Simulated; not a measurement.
Method: DFT PBE, scalar-relativistic, plane waves, PAW. All cells share a 420 eV cutoff and Γ-centred k meshes spaced about 0.3 Å⁻¹ or finer (0.25 for metals, 2π included). No spin polarisation.

Temperature and zero-point effects are left out.

Compare these two cells of Sn3P2, each relaxed at this level.

A.

```
Sn P
1.0
     3.96950    0.00000    0.00000
    -1.98475    3.43769    0.00000
     0.00000    0.00000    9.07424
Sn P
3 2
Cartesian
  1.9847 1.1459 3.2156
  0.0000 2.2918 5.8587
  0.0000 0.0000 0.0000
  0.0000 2.2918 1.7288
  1.9847 1.1459 7.3455
```

B.

```
Sn P
1.0
     2.01727    1.16467    8.68236
    -2.01727    1.16467    8.68236
     0.00000   -2.32934    8.68236
Sn P
3 2
Direct
  0.21276 0.21276 0.21276
  0.78724 0.78724 0.78724
  0.00000 0.00000 0.00000
  0.60033 0.60033 0.60033
  0.39967 0.39967 0.39967
```

Question: Which is lower in energy, and by how much?

Answer: B is lower, by 23 meV/atom. A has space group P-3m1 (No. 164), 24.8 Å³/atom and no gap on its mesh; B has the anti-tetradymite type, space group R-3m (No. 166), 24.5 Å³/atom and no gap. Counting P atoms around Sn (those within 1.25 times the shortest such distance or 1.15 times the sum of covalent radii; a slash parts the counts of unlike sites), A and B both have Sn 3/6. Both come from trial cells of a structure search.

For metals, differences of a few meV/atom aren't resolved. With atoms moved at random, B came back. A had no clear such test and can be a saddle point.

Wall time of the runs, where recorded: PBE cell relaxation (2 runs, 5 atoms), 2.5 to 5 min each on one thread; PBE phonon run, 12 min on 3 threads. They ran on Intel Xeon at 2.7 GHz. Launch command of the longest: `dft run input.yaml --threads 3 --pin off --max-ram 7680MiB --backend cpu --events-out ev --progress --plain --runs-dir out`. This isn't a like-for-like benchmark. The hosts were shared, so the times are rough. The program was a development build.
